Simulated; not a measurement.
# GdTl3: a relaxation

Aim: for GdTl3, relax the bulk.

Method: DFT PBE+U, scalar-relativistic, plane waves, PAW.

1 further run of the same task is left out (set aside as unsound or not needed).

## Step 1: The structure to begin with

The structure is cubic, space group Pm-3m (No. 221). The conventional cell has a = 4.690 Å, b = 4.690 Å, c = 4.690 Å, α = 90.00°, β = 90.00°, γ = 90.00°. Around Gd (site symmetry m-3m) lie 12 Tl at 3.32 Å. Around Tl (site symmetry 4/mmm) lie 4 Gd at 3.32 Å and 8 Tl at 3.32 Å.

As a file:

```xyz
4
Lattice="4.6900 0.0000 0.0000 0.0000 4.6900 0.0000 0.0000 0.0000 4.6900" Properties=species:S:1:pos:R:3 pbc="T T T"
Gd    0.0000    0.0000    0.0000
Tl    0.0000    2.3450    2.3450
Tl    2.3450    2.3450    0.0000
Tl    2.3450    0.0000    2.3450
```

## Step 2: A first look at the start

input.yaml

```yaml
crystal:
  lattice:
    - [4.6899983482, 0.0, 0.0]
    - [0.0, 4.6899983482, 0.0]
    - [0.0, 0.0, 4.6899983482]
  atoms:
    - { symbol: Gd, position: [0.0, 0.0, 0.0], spin: 7.0 }
    - { symbol: Tl, position: [0.0, 0.5, 0.5] }
    - { symbol: Tl, position: [0.5, 0.5, 0.0] }
    - { symbol: Tl, position: [0.5, 0.0, 0.5] }
basis:
  ecutwfc: 420
kpoints:
  mp_grid: { grid: [4, 4, 4] }
hamiltonian:
  xc: pbe
  hubbard: { sites: [{ species: Gd, l: f, u_eff: 6.0 }] }
scf:
  occupations: { method: gaussian, width: 0.1 }
output:
  forces: true
  stress: true
  eigenvalues: true
  hubbard: { sites: [{ species: Gd, l: f }] }
  populations: true
magnetization:
  spin_polarized: true
```

On the command line:

```console
$ dft run input.yaml --threads 4 --pin off --max-ram 10240MiB --backend cpu --events-out ev --progress --plain --runs-dir out
```

The program printed (excerpt; [...] marks lines left out):

```text
[...]
the search or the solves at the SCF's close seem to have found levels that the self-consistency loop had missed (the run counts 1). By its estimate they hold under 1e-12 electrons; where the run keeps them, the occupations were computed again with them
SCF converged after 11 iterations
Magnetization: 7.1349 μB (32.0674 up, 24.9326 down)
Absolute magnetization: 7.2897 μB (∫|ρ↑−ρ↓|, with the PAW one-centre terms)
Spin contamination: 0.0268 ħ² per cell (⟨S²⟩ above its minimum at these occupations)
Per-site moments (μB) at R_I (Å): [(7.130355323569074, 1.3679859747534446), (-0.015115854988038982, 1.3679859747534446), (-0.015115854988038805, 1.3679859747534446), (-0.015115854988038992, 1.3679859747534446)]
Free energy (F): -43665.524294 eV
[...]
E sigma→0 (E₀):  -43665.517893 eV
Entropy (-TS):   -0.012802 eV (-3.201 meV/atom)
Fermi energy:    13.302957 eV
[...]
--- Forces (eV/Å), atoms counted from 1 ---
  atom   1  Gd     0.00000000     0.00000000     0.00000000
  atom   2  Tl     0.00000000     0.00000000     0.00000000
  atom   3  Tl     0.00000000    -0.00000000     0.00000000
  atom   4  Tl     0.00000000    -0.00000000    -0.00000000
[...]
--- Stress (GPa, compression-positive) ---
        3.927868       0.000000       0.000000
        0.000000       3.927868       0.000000
        0.000000      -0.000000       3.927868
  P = ⅓ Tr σ = 3.9279 GPa (39.279 kbar)
--- Band table (eV; the first three rows and the last of 20) ---
[...]
Occupation matrices written to <dir>
--- Löwdin populations: 4 sites ---
  site symbol       q [e]    m [muB]
     0     Gd     17.5862     7.2335
     1     Tl     13.1162    -0.0328
     2     Tl     13.1162    -0.0328
     3     Tl     13.1162    -0.0328
  spilling = 0.001144 (of n_electrons = 57.000000)
--- Occupation matrices: 1 shell (run DFT+U table (all-electron-ortho-atomic); ε = 1.43e-4) ---
  Gd0 f_4F: site group Oh (m-3m)
  Gd0 f_4F up     Tr n = 6.9968  λ = 0.999 0.999 0.999 1.000 1.000 1.000 1.000  [3× z(x2-y2) 0.33 (T2u 1.00) T2u(1.00) | 4× z3 0.25 (T1u 0.75) T1u(0.75)]
  Gd0 f_4F dn     Tr n = 0.0154  λ = 0.001 0.002 0.002 0.002 0.003 0.003 0.003  [xyz 1.00 (A2u 1.00) A2u(1.00) | 3× z3 0.33 (T1u 1.00) T1u(1.00) | 3× z(x2-y2) 0.33 (T2u 1.00) T2u(1.00)]
  Tr n, λ and their labels are of the run-group-symmetrised matrices; stabiliser: 48 of 96 elements of G0×{1,Θ} (closed), max defect 4.0e-15 at τ = 3.0e-5
```

Wall time 3.1 s (4 threads of Arm Neoverse V1, shared host); peak memory 0.48 GiB.

Per atom:

| atom | moment in the atom's sphere (μB) | Löwdin electrons |
| --- | --- | --- |
| Gd1 | 7.13 | 17.59 |
| Tl2 | -0.02 | 13.12 |
| Tl3 | -0.02 | 13.12 |
| Tl4 | -0.02 | 13.12 |

Read-out: pressure 3.9 GPa, largest force 0.00 eV/Å, gap on this mesh none (metal). The gap decides the next run's mesh: 10×10×10 points.

## Step 3: Full relaxation

input.yaml

```yaml
crystal:
  lattice:
    - [4.6899983482, 0.0, 0.0]
    - [0.0, 4.6899983482, 0.0]
    - [0.0, 0.0, 4.6899983482]
  atoms:
    - { symbol: Gd, position: [0.0, 0.0, 0.0], spin: 7.84 }
    - { symbol: Tl, position: [0.0, 0.5, 0.5] }
    - { symbol: Tl, position: [0.5, 0.5, 0.0] }
    - { symbol: Tl, position: [0.5, 0.0, 0.5] }
basis:
  ecutwfc: 420
kpoints:
  mp_grid: { grid: [10, 10, 10] }
hamiltonian:
  xc: pbe
  hubbard: { sites: [{ species: Gd, l: f, u_eff: 6.0 }] }
scf:
  occupations: { method: gaussian, width: 0.1 }
  lower_state_search: "off"
output:
  forces: true
  stress: true
  eigenvalues: true
  populations: true
magnetization:
  spin_polarized: true
relax:
  adjacent_minimum: "off"
  f_tol: 0.005
  max_steps: 80
  cell: { stress_tol: 0.05 }
checkpoint:
  read: start.run
  write: ck
  compress: false
  write_wavefunctions: false
  write_every: 100000
```

On the command line:

```console
$ dft run input.yaml --threads 4 --pin off --max-ram 10240MiB --backend cpu --events-out ev --progress --plain --runs-dir out
```

The program printed:

```text
Warning: checkpoint.read: spin seed differs: saved 44c3d0955c8f…, current 4eb2d6b05d65…; the loaded state replaces the seed-built initial guess (but the starting_ns of a DFT+U solve that opens without the state's occupation matrices), so the run may converge into the producing seed's basin, or, where the symmetry group that follows from this deck's starting moments and starting_ns does not hold the saved magnetisation, lose that magnetisation at its first build. Where atoms have moved since the state was saved, this difference can also decide whether moments are moved with them. A self-consistent run of this deck without the state starts from its starting moments and, under a DFT+U term, its starting_ns
Warning: RAYON_NUM_THREADS=4 ignored (pool sized by the plan → 4); use --threads N
Gd: projections on atomic orbitals take those of the free atom [Kr 4d10] 4f7 5s2 5p6 5d1 6s2, of charge +0.00 (hamiltonian.pseudopotentials.projection_atoms); the dataset's partial waves leave at most 2.5e-4 of an orbital's norm unspanned inside its sphere
Tl: projections on atomic orbitals take those of the free atom [Xe 4f14] 5d10 6s2 6p1, of charge +0.00 (hamiltonian.pseudopotentials.projection_atoms); the dataset's partial waves leave at most 3.0e-5 of an orbital's norm unspanned inside its sphere
Engine: dft, aarch64-unknown-linux-gnu
Pseudopotentials: kind: paw
Pseudopotential: Gd, paw, valence charge 18, recommended cutoff 420 eV (normal), Gd.paw
Pseudopotential: Tl, paw, valence charge 13, recommended cutoff 420 eV (normal), Tl.paw
Functional definition: PBE
  parameter kappa = 0.804
  parameter beta = 0.06672455060314922
  exchange = pbe_x(kappa = kappa, mu = beta*pi^2/3)
  correlation = pbe_c(beta = beta)
Crystal: 4 atoms, lattice volume = 103.162 Å³
Basis set: ecut = 420 eV, 2007 PW (Γ), exchange–correlation on 64×64×64 points (8 copies of the dense FFT grid, shifted against one another)
Bands: 39, of which v1, the nominal top of the filled ones, is band 29 counted from 1 (28 counted from 0)
Symmetry: 48 space group operations
Space group: Pm-3m (ITA 221), of the structure as read, at distance tolerance 4.7e-5 Å
Magnetic group: BNS 221.92 (UNI 1594), of the structure as read, at distance tolerance 4.7e-5 Å
k-points: 56 of 1000
Non-local potential: Gd, projectors of the file, l = 0: 3, l = 1: 2, l = 2: 2, l = 3: 3
Non-local potential: Tl, projectors of the file, l = 0: 2, l = 1: 2, l = 2: 2, l = 3: 1
PAW form: soft (Blöchl's): semilocal exchange-correlation on the pseudo side does not see the compensation charge
PAW one-centre angular grid: Gd, 590 points (default); XC on 64 Gauss nodes
PAW one-centre angular grid: Tl, 590 points (default); XC on 64 Gauss nodes
Initial density: read from a saved state, or passed on in memory by an earlier SCF of this step, an earlier step, the calling program or the single point that the run made first
Stability of the state it starts from, as read at its close in the collinear treatment: not read negative (Ritz values of 1 − χ₀K, real part plus size of imaginary part, from 0.90 to 1.2, by its mixing steps under the symmetry group of the SCF that read it); its run was given moments
Starting moments: Σ|m| = 7.84 μB on 1 of 4 sites; this step starts from the density that it was given
Initial wavefunctions: pseudopotential atomic-orbital guess
Functional: x = pbe(κ = 0.804, μ = 0.2195149727645171), c = pbe(β = 0.06672455060314922)
iter 1 solved again at ethr=1.78e-6 eV; its pass at ethr=3.10e-3 eV (dr2=1.01e-3 eV) is discarded
SCF iter   1: F=—  HF=-43665.423513 eV  |F-HF|=—  |Δ(HF+E_count)|=         —  Δρ=5.25e-4 (↑5.25e-4 ↓4.11e-4)  dr2=1.03e-3  dr2_m=8.38e-5  M=7.181 μB ∫|m|=7.308 μB  β_m=0.30  ethr=1.78e-6  ⟨swp⟩=2.9  Hψ=26126  notcnv=0
preconditioner: auto → Kerker (q_TF=auto, 2.471 Å⁻¹)  [metal: Δε(μ)=0.031 eV  Ē_g=13.397 eV  σ=0.100 eV  W_gap=0.17  n_scr=26 (ndim 8)  ℏωp=27.1 eV  f_vac=0.000  D(μ)=1.91/eV (n_scr^D=6)]
spin=Collinear: Kerker preconditioning applied to the charge; magnetization (m = ρ↑ − ρ↓) channel mixes plain (no charge-response kernel on spin).
SCF iter   2: F=—  HF=-43665.423541 eV  |F-HF|=—  |Δ(HF+E_count)|=   2.80e-5  Δρ=4.15e-4 (↑4.15e-4 ↓3.32e-4)  dr2=6.32e-4  dr2_m=5.03e-5  M=7.184 μB ∫|m|=7.310 μB  β_m=0.63  ethr=1.78e-6  ⟨swp⟩=1.0  Hψ=4370  notcnv=0
SCF iter   3: F=—  HF=-43665.423631 eV  |F-HF|=—  |Δ(HF+E_count)|=   9.05e-5  Δρ=1.09e-4 (↑1.09e-4 ↓8.55e-5)  dr2=4.86e-5  dr2_m=1.33e-6  M=7.195 μB ∫|m|=7.318 μB  β_m=0.56  ethr=1.11e-6  ⟨swp⟩=2.0  Hψ=5270  notcnv=0
SCF iter   4: F=—  HF=-43665.423625 eV  |F-HF|=—  |Δ(HF+E_count)|=   6.18e-6  Δρ=4.77e-5 (↑4.77e-5 ↓3.86e-5)  dr2=8.97e-6  dr2_m=3.45e-7  M=7.197 μB ∫|m|=7.320 μB  β_m=0.78  ethr=8.52e-8  ⟨swp⟩=2.0  Hψ=7533  notcnv=0
SCF iter   5: F=—  HF=-43665.423627 eV  |F-HF|=—  |Δ(HF+E_count)|=   1.96e-6  Δρ=1.41e-5 (↑1.41e-5 ↓8.28e-6)  dr2=1.04e-6  dr2_m=3.26e-8  M=7.197 μB ∫|m|=7.320 μB  β_m=0.89  ethr=1.57e-8  ⟨swp⟩=2.0  Hψ=7516  notcnv=0
SCF iter   6: F=-43665.423627 eV  HF=-43665.423627 eV  |F-HF|=4.22e-8  |Δ(HF+E_count)|=   2.54e-8  Δρ=3.79e-6 (↑3.79e-6 ↓2.91e-6)  dr2=6.98e-8  dr2_m=1.72e-9  M=7.196 μB ∫|m|=7.320 μB  ethr=1.75e-10  ⟨swp⟩=4.0  Hψ=20338  notcnv=0
SCF 1 converged in 6 iterations: F = -43665.423627 eV  dr2 = 6.98e-8
relax step   1: F+E_penalty+E_count = -43665.42362683 eV  Δ(F+E_penalty+E_count) = +0.000e0 eV  max|allowed force component| = 5.542e-29 eV/Å  Δτ_max = 0.0000 Å  P = +3.920 GPa  Ω = 103.162 Å³  (6 SCF iters, dr2 threshold 1.00e-7 eV, accepted)
[... 20 lines left out ...]
relax step   2: F+E_penalty+E_count = -43665.49792422 eV  Δ(F+E_penalty+E_count) = -7.430e-2 eV  max|allowed force component| = 3.086e-29 eV/Å  Δτ_max = 0.0000 Å  P = -1.075 GPa  Ω = 113.707 Å³  energy of the carried Pulay correction = -3.286e-3 eV  (10 SCF iters, dr2 threshold 4.00e-7 eV, accepted)
[... 13 lines left out ...]
relax step   3: F+E_penalty+E_count = -43665.50825730 eV  Δ(F+E_penalty+E_count) = -1.033e-2 eV  max|allowed force component| = 2.194e-29 eV/Å  Δτ_max = 0.0000 Å  P = -0.162 GPa  Ω = 111.260 Å³  energy of the carried Pulay correction = -2.552e-3 eV  (7 SCF iters, dr2 threshold 4.00e-7 eV, accepted)
[... 11 lines left out ...]
relax step   4: F+E_penalty+E_count = -43665.50859082 eV  Δ(F+E_penalty+E_count) = -3.335e-4 eV  max|allowed force component| = 1.486e-29 eV/Å  Δτ_max = 0.0000 Å  P = +0.009 GPa  Ω = 110.836 Å³  energy of the carried Pulay correction = -2.423e-3 eV  (6 SCF iters, dr2 threshold 6.60e-8 eV, accepted)
[... 13 lines left out ...]
relax step   5: F+E_penalty+E_count = -43665.51100969 eV  Δ(F+E_penalty+E_count) = -2.419e-3 eV  max|allowed force component| = 2.771e-29 eV/Å  Δτ_max = 0.0000 Å  P = +0.009 GPa  Ω = 110.836 Å³  stress off target by 8.95e-3 GPa  SCF on the basis re-selected at this cell (its energy is not comparable with the rows above)  (7 SCF iters)
basis re-selected at this cell: Δ(F+E_penalty+E_count) = -2.419e-3 eV, ΔP = +0.000 GPa vs the last step (what re-selecting the basis moved, of the pressure what is left beyond the Pulay correction that the steps carried, after the strain that the cell walked since its last selection, with what the two solves' SCF thresholds leave and, on support functions, any second-order correction that the steps lacked; it is no measure of the basis error at this ecutwfc). The dense FFT grid was sized anew with the basis: this SCF ran on 36×36×36 points, the steps before it on 32×32×32, so part of this shift can come from that change (see relax.cell in the input reference). This SCF's stress stands 8.95e-3 GPa from its target on what of the cell is left free (relax.cell.stress_tol is 5.00e-2 GPa) and its largest allowed force component is 2.77e-29 eV/Å (relax.f_tol is 5.00e-3 eV/Å): within both
SCF converged after 7 iterations
Magnetization: 7.2635 μB (32.1318 up, 24.8682 down)
Absolute magnetization: 7.3601 μB (∫|ρ↑−ρ↓|, with the PAW one-centre terms)
Spin contamination: 0.0242 ħ² per cell (⟨S²⟩ above its minimum at these occupations)
Per-site moments (μB) at R_I (Å): [(7.180133067634834, 1.4010987959269565), (-0.0037031351383537015, 1.4010987959269565), (-0.003703135138354876, 1.4010987959269565), (-0.0037031351383544206, 1.4010987959269565)]
Free energy (F): -43665.511010 eV
Harris-Foulkes:  -43665.511010 eV  (|F-HF|=7.28e-12)
Internal energy: -43665.499283 eV  (E = F + TS)
E sigma→0 (E₀):  -43665.505147 eV
Entropy (-TS):   -0.011726 eV (-2.932 meV/atom)
Fermi energy:    11.967725 eV
--- Per-component energies (eV) ---
  E_band       = 11.040820
  E_kinetic    = 1407.973329
  E_local      = -4582.958910  (includes V_loc(G=0)·N_el)
  E_nonlocal   = 1235.253682
  E_hartree    = 1788.404975
  E_xc         = -925.554191
  E_vxc        = -680.173101  (∫ρ·V_xc dr)
  E_hubbard    = 0.050011  (on-site DFT+U / exact-exchange correction)
  E_vhub       = -20.933715  (the Hubbard potential's part of the band-sum identity)
  E_paw        = -36943.452912  (= ΣΔE_a)
  E_vpaw       = -924.930449  (= ΣTr[D̂ρ^β])
  E_aug_tail   = 0.000103  (compensation charges beyond the density's cutoff)
  E_ewald      = -5645.215369
  E_smearing   = -0.011726  (= −TS)
  E_closure    = 0.000000  (closes the sum)
  Σ components = -43665.511010   (vs F -43665.511010, Δ=0.00e0)
--- Forces (eV/Å), atoms counted from 1 ---
  atom   1  Gd    -0.00000000     0.00000000    -0.00000000
  atom   2  Tl     0.00000000    -0.00000000     0.00000000
  atom   3  Tl    -0.00000000     0.00000000    -0.00000000
  atom   4  Tl    -0.00000000     0.00000000    -0.00000000
  max |Σ_I F_I| component: 4.06e-29 eV/Å
--- Stress (GPa, compression-positive) ---
        0.008948      -0.000000      -0.000000
       -0.000000       0.008948      -0.000000
       -0.000000      -0.000000       0.008948
  P = ⅓ Tr σ = 0.0089 GPa (0.089 kbar)
--- Band table (eV; the first three rows and the last of 112) ---
  k-point 0 ↑: bands = ["-34.0861", "-11.4116", "-11.4116", "-11.4116", "0.1039", "0.1205", "0.1205", "0.1205", "0.3287", "0.3287", "0.5876", "0.5876", "0.5876", "0.7648", "0.7648", "0.9574", "1.0212", "1.0212", "1.0212", "2.3479", "3.1754", "3.1754", "3.1754", "3.1818", "3.1818", "3.1818", "3.1830", "7.9423", "7.9423", "10.7905", "10.7905", "10.7905", "13.7533", "13.7533", "13.7533", "14.2258", "14.2258", "14.9485", "15.8790"]
[... 3 lines left out ...]
Occupation matrices written to <dir>
--- Relaxed structure (4 steps of the walk, 4 accepted, 1 SCFs on fresh bases) ---
  F+E_penalty+E_count = -43665.51100969 eV   max|allowed force component| = 2.771e-29 eV/Å   (the final SCF, on the basis selected at the relaxed cell)
  cell:  # Å, volume = 110.8356 Å³
    - [4.803522228907916, 1.1234591342258875e-33, -1.0271626370065257e-33]
    - [9.950638046000719e-34, 4.803522228907916, 9.62964972193618e-35]
    - [-1.1555579666323415e-33, 3.209883240645393e-35, 4.803522228907916]
  atoms:
    - { symbol: Gd, position: [6.844103136725658e-36, 7.48573780591864e-37, -5.133077352593411e-36] }
    - { symbol: Tl, position: [-3.422051568387626e-35, 0.5, 0.5] }
    - { symbol: Tl, position: [0.5, 0.5, -5.1330773525918866e-36] }
    - { symbol: Tl, position: [0.5, -5.026138241050856e-36, 0.5] }
--- Löwdin populations: 4 sites ---
  site symbol       q [e]    m [muB]
     0     Gd     17.4937     7.3118
     1     Tl     13.1483    -0.0166
     2     Tl     13.1483    -0.0166
     3     Tl     13.1483    -0.0166
  spilling = 0.001077 (of n_electrons = 57.000000)
```

It took 41 s on 4 threads of Arm Neoverse V1, shared host; peak memory 0.86 GiB.

Relaxation path:

| step | E - E(step 1) (eV/cell) | largest force component (eV/Å) | pressure (GPa) | volume (Å³) |
| --- | --- | --- | --- | --- |
| 1 | 0.0000 | 0.0000 | 3.92 | 103.16 |
| 2 | -0.0743 | 0.0000 | -1.07 | 113.71 |
| 3 | -0.0846 | 0.0000 | -0.16 | 111.26 |
| 4 | -0.0850 | 0.0000 | 0.01 | 110.84 |
| 5 | -0.0874 | 0.0000 | 0.01 | 110.84 |

Step 1 is the start. Step 5 repeats the geometry before it on a plane-wave basis chosen anew for that cell, so its energy need not be comparable with the rows above.

|  | before | after | change |
| --- | --- | --- | --- |
| a (Å) | 4.690 | 4.804 | +2.4 % |
| b (Å) | 4.690 | 4.804 | +2.4 % |
| c (Å) | 4.690 | 4.804 | +2.4 % |
| volume (Å³/atom) | 25.79 | 27.71 | +7.4 % |
| shortest distance (Å) | 3.316 | 3.397 | +2.4 % |
| space group (0.01 Å) | Pm-3m | Pm-3m | same |

The run keeps the 48 symmetry operations of the start, so it could not have lowered the symmetry.

start.run is the saved state of the run that this one goes on from.

Site by site:

| atom | moment in the atom's sphere (μB) | Löwdin electrons |
| --- | --- | --- |
| Gd1 | 7.18 | 17.49 |
| Tl2 | 0.00 | 13.15 |
| Tl3 | 0.00 | 13.15 |
| Tl4 | 0.00 | 13.15 |

## Step 4: Summary of results

| quantity | value |
| --- | --- |
| bulk: relaxed cell | a = 4.804 Å, b = 4.804 Å, c = 4.804 Å, α = 90.00°, β = 90.00°, γ = 90.00° |
| bulk: space group (0.01 Å) | Pm-3m (No. 221) |
| bulk: volume | 27.71 Å³/atom |
| bulk: total moment | 7.26 μB/cell |

**Reading.** The bulk cell grew by 7.4 % in volume on relaxing. The magnetic state reached may not be the lowest one. Spin-orbit coupling is left out for Gd, Tl.
